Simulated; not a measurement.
The elements of this relaxed trial crystal are hidden behind letters.

```
lattice vectors (Å)
  -2.1780    2.1780    6.2413
   2.1780   -2.1780    6.2413
   2.1780    2.1780   -6.2413
fractional positions
X 0.0000 0.0000 0.0000
Z 0.8539 0.4306 0.0000
Z 0.4306 0.8539 0.0000
Z 0.1461 0.1461 0.5767
Z 0.5694 0.5694 0.4233
Q 0.2500 0.7500 0.5000
Q 0.7500 0.2500 0.5000
```

Computed with DFT PBE, scalar-relativistic, plane waves, PAW. The final run on the 7-atom cell used 420 eV, a Γ-centred 10×10×10 mesh, 0.10 eV smearing and no spin polarisation.

- Space group: I-42m (No. 121)
- Conventional cell: a = 4.356 Å, c = 12.483 Å
- Volume per atom: 16.92 Å³
- Density: 5.28 g/cm³
- Formation energy: −0.72 eV/atom
- Gap on the 10×10×10 mesh of the 7-atom cell: 0 eV (a metal)

Energies are uncorrected and count from the elements' standard states at the same level.

Question: X is a d-block element of period 4, Z is a p-block element of period 4 and Q is a p-block element of period 2. Which elements are they?

Answer: X = Zn, Z = Ga, Q = O, so the formula is ZnGa4O2. Density times volume gives a mean mass of 5.28 × 16.92/1.6605 = 53.8 u per atom, and this set has 53.8 u. Zn is surrounded by 4 Ga at 2.51 Å; Ga has 2 O at 2.06 Å, 1 Zn at 2.51 Å and 1 Ga at 2.61 Å; O has 4 Ga at 2.06 Å. Other sets within the hints have nearly the same mass, so mass alone doesn't settle it; this one was computed.

A later test with randomly moved atoms came back to the same energy, though modes that don't fit the test's cell weren't probed.

Wall time of the runs with 7 atoms in the input, where recorded: PBE single point (2 runs), 2.1 to 2.2 min each; PBE cell relaxation (2 runs), 6.1 to 7.5 min each. They ran on one thread of Intel Xeon at 2.5 GHz (Skylake/Cascade Lake). Launch command: `dft run input.yaml --threads 1 --pin off --max-ram 2560MiB --backend cpu --events-out ev --progress --plain --runs-dir out`. This isn't a like-for-like benchmark. The hosts were shared with other jobs. The program was a development build.
